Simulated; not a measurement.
System: Gd2O3, 5 atoms in the cell.

```yaml
crystal:
  lattice:
    - [3.74000, 0.00000, 0.00000]
    - [-1.87000, 3.23894, 0.00000]
    - [0.00000, 0.00000, 5.88000]
  atoms:
    - { symbol: Gd, position: [0.33333, 0.66667, 0.25000] }
    - { symbol: Gd, position: [0.66667, 0.33333, 0.75000] }
    - { symbol: O, position: [0.00000, 0.00000, 0.00000] }
    - { symbol: O, position: [0.33333, 0.66667, 0.64500] }
    - { symbol: O, position: [0.66667, 0.33333, 0.35500] }
```
Lattice in Å, positions in fractions of it.

Method: r²SCAN, plane waves, PAW datasets (generated soft set 1) in a development build.

Cutoff 500 eV; k-mesh 5×5×3 Γ-centred; Fermi–Dirac smearing of 0.05 eV; starting moments Gd1 7, Gd2 -7 μB; no spin–orbit coupling.

Q: How large is the gap on this mesh, is it direct, and where do the band edges lie (fractions of the reciprocal vectors of this cell)?

A: 4.45 eV, indirect from (0.000, 0.000, 0.000) to (0.200, 0.400, 0.000); the smallest direct gap is 4.59 eV.

Q: List the levels near the gap for spin up at (0.000, 0.000, 0.000), (0.000, 0.200, -0.333), (0.000, 0.400, 0.000), (0.000, 0.400, 0.333), (0.000, 0.400, -0.333), (0.200, 0.400, 0.000), in eV from the top of the valence band (v1 is the highest filled band, c1 the lowest empty one).

A: 
```
                     k     v4     v3     v2     v1    c1    c2    c3
 (0.000, 0.000, 0.000)  -1.55  -0.35  -0.35   0.00  4.59  4.90  4.90
(0.000, 0.200, -0.333)  -1.59  -0.46  -0.44  -0.13  4.65  4.82  4.91
 (0.000, 0.400, 0.000)  -1.16  -0.93  -0.64  -0.32  4.52  4.77  4.89
 (0.000, 0.400, 0.333)  -1.33  -0.71  -0.68  -0.37  4.69  4.80  4.88
(0.000, 0.400, -0.333)  -0.96  -0.85  -0.42  -0.26  4.61  4.84  4.86
 (0.200, 0.400, 0.000)  -1.24  -0.88  -0.60  -0.49  4.45  4.77  4.87
```

Q: List the levels near the gap for spin down at (0.000, 0.000, 0.000), (0.000, 0.200, -0.333), (0.000, 0.400, 0.000), (0.000, 0.400, 0.333), (0.000, 0.400, -0.333), (0.200, 0.400, 0.000), in eV from the top of the valence band (v1 is the highest filled band, c1 the lowest empty one).

A: 
```
                     k     v4     v3     v2     v1    c1    c2    c3
 (0.000, 0.000, 0.000)  -1.55  -0.35  -0.35   0.00  4.59  4.90  4.90
(0.000, 0.200, -0.333)  -1.59  -0.46  -0.44  -0.13  4.65  4.82  4.91
 (0.000, 0.400, 0.000)  -1.16  -0.93  -0.64  -0.32  4.52  4.77  4.89
 (0.000, 0.400, 0.333)  -1.33  -0.71  -0.68  -0.37  4.69  4.80  4.88
(0.000, 0.400, -0.333)  -0.96  -0.85  -0.42  -0.26  4.61  4.84  4.86
 (0.200, 0.400, 0.000)  -1.24  -0.88  -0.60  -0.49  4.45  4.77  4.87
```

A gap read on the mesh is an upper bound of this method's gap, since the mesh can miss a band edge. The cell is a model and need not be the structure known for this compound. Spin–orbit coupling is left out; with heavy elements it can shift the gap and split levels by tenths of an eV. With an open f shell the self-consistent state may not be the lowest one. Semilocal functionals give gaps that mostly lie well below measured ones.
